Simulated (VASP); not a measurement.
The system is AlGaN2.

```
Al Ga N
1.0
     3.23399    0.00000    0.00000
    -1.61700    2.80072    0.00000
     0.00000    0.00000    6.58821
Al Ga N
1 1 2
Cartesian
  0.0000 0.0000 0.0000
  0.0000 0.0000 3.2941
  0.0000 1.8671 0.0981
  1.6170 0.9336 6.4901
```

The cell was built by a generator and needn't be a form met in nature.

```yaml
Program: VASP 6.6.1
Task: relaxation of cell and atoms
Functional: PBE
Potentials_or_basis: VASP PAW PBE potentials, release 64 (Al, Ga_d, N)
Cutoff: 520 eV
k_mesh: 5 × 5 × 3
Occupations: gaussian, width 0.15 eV
Spin: no spin polarisation
```

At the start: pressure 22.8 GPa; volume 14.92 Å³/atom.

Problem. Where does the relaxation end?

Solution. Over 24 steps the energy falls by 1970.6 meV/atom and the volume is 9.25 Å³/atom (-38.0 %); space group P-3m1 (No. 164, to 0.05 Å).

Step by step:
| step | energy change (eV) | largest force (eV/Å) | pressure (GPa) | volume (Å³) |
| --- | --- | --- | --- | --- |
| 1 | 0.0000 | 2.2292 | 22.81 | 59.67 |
| 2 | -0.6321 | 1.0372 | -11.57 | 79.47 |
| 3 | -1.0648 | 1.6950 | -2.21 | 70.52 |
| 4 | -1.3348 | 1.3854 | -3.01 | 69.90 |
| 5 | -1.9551 | 1.3153 | -7.07 | 68.08 |
| 6 | -3.2616 | 0.3078 | -21.19 | 64.53 |
| 7 | -3.3730 | 0.3189 | -21.40 | 63.58 |
| 8 | -3.7200 | 0.2702 | -23.74 | 60.78 |
| 9 | -4.4984 | 0.1183 | -27.59 | 55.42 |
| 10 | -6.0750 | 0.5545 | -28.20 | 45.65 |
| 11 | 8.2565 | 17.8188 | 199.97 | 29.69 |
| 12 | -6.2720 | 0.3103 | -32.99 | 44.76 |
| 13 | -5.4350 | 4.7550 | 15.48 | 36.71 |
| 14 | -6.4591 | 0.7724 | -21.78 | 42.62 |
| 15 | -6.9393 | 2.6992 | -3.43 | 38.19 |
| 16 | -6.9451 | 2.4285 | -6.99 | 38.62 |
| 17 | -7.3561 | 2.0203 | -6.60 | 38.48 |
| 18 | -7.8337 | 0.7803 | -5.03 | 38.01 |
| 19 | -7.8375 | 0.6413 | -4.39 | 37.96 |
| 20 | -7.8623 | 0.4415 | -2.62 | 37.57 |
| 21 | -7.8800 | 0.0015 | 2.09 | 36.77 |
| 22 | -7.8804 | 0.0676 | 0.77 | 36.88 |
| 23 | -7.8804 | 0.0489 | 1.91 | 36.85 |
| 24 | -7.8826 | 0.0066 | 0.31 | 37.00 |

Final structure:
```
Al Ga N
1.0
     2.92814    0.00000    0.00000
    -1.46407    2.53584    0.00000
     0.00000    0.00000    4.98251
Al Ga N
1 1 2
Cartesian
  -1.4641 2.5358 0.0000
  -1.4641 2.5358 2.4913
  0.0000 1.6906 1.1827
  1.4641 0.8453 3.7998
```

Caveat: the k mesh is coarse (spacing up to 0.45 Å⁻¹), so the values aren't converged; the volume moved by over 15 % at a fixed basis, so the end points are rough; this functional lacks dispersion, which binds the layers, so the pressure and a relaxed spacing across them are unreliable.

Time and hardware: the PBE cell relaxation behind this (4 atoms in its input) took 77 s of wall time on one MPI rank of Intel Xeon 6975P-C (Granite Rapids). The command was `mpirun -np 1 vasp_std > vasp.out`. The host was shared, so the time is rough.
